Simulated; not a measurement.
## TiNCl: reading a single point

```yaml
crystal:
  lattice:
    - [3.31597, 0.00000, 0.00000]
    - [0.13280, 7.82461, 0.00000]
    - [0.00000, 0.00000, 19.21243]
  atoms:
    - { symbol: Cl, position: [0.02922, 0.37421, 0.44242] }
    - { symbol: Cl, position: [0.53590, 0.66851, 0.55075] }
    - { symbol: N, position: [0.96509, 0.94830, 0.44768] }
    - { symbol: N, position: [0.56380, 0.06241, 0.55418] }
    - { symbol: Ti, position: [0.52577, 0.12542, 0.45061] }
    - { symbol: Ti, position: [0.05834, 0.93112, 0.55758] }
```

Level: r2SCAN, dipole correction along c with an applied field of 0.282 V/Å, collinear spin; 500 eV; 5×3×1 (shifted by 0.5, 0.5, 0 steps) mesh; gaussian occupations (width 0.1036 eV); the program, fixed geometry.

The state carries no moments; the state need not be the lowest.

Q: Which orbitals make up the band edges?

A: Within 0.7 eV of the edges, the states project mainly on N p (45 %), Cl p (33 %) and Ti d (19 %) below the gap and on Ti d (88 %) above it.

Q: What do density and ELF say about some of the short contacts?

A: N–Ti at 1.92 Å: least valence density 0.89 e/Å³ and ELF 0.35 there. Cl–Ti at 2.53 Å: least valence density 0.33 e/Å³ and ELF 0.16 there. Both are smooth PAW fields, read partly inside the augmentation spheres.

Q: Where is the largest force?

A: The largest is on Ti5: 4.69 eV/Å, components (1.01, -3.35, 3.12). It makes 51° with the line to a nearest neighbour, N3 at 1.99 Å.

Q: Metal or insulator? Give the gap.

A: The gap on the k mesh is 2.04 eV; the mesh may miss the band edges, so the true gap of this level can be smaller.

Origin: a slab in vacuum, so it need not be a known compound. Caveats: the exchange-correlation potential is rough where the density is thin; an odd or shifted mesh can miss the band edges, so this level's true gap may be smaller; atoms or cell far from equilibrium; stress is the mean over slab and vacuum.

The run behind this (6 atoms in its input) needed 4.1 min of wall time on one thread (processor not recorded). The program was a development build.
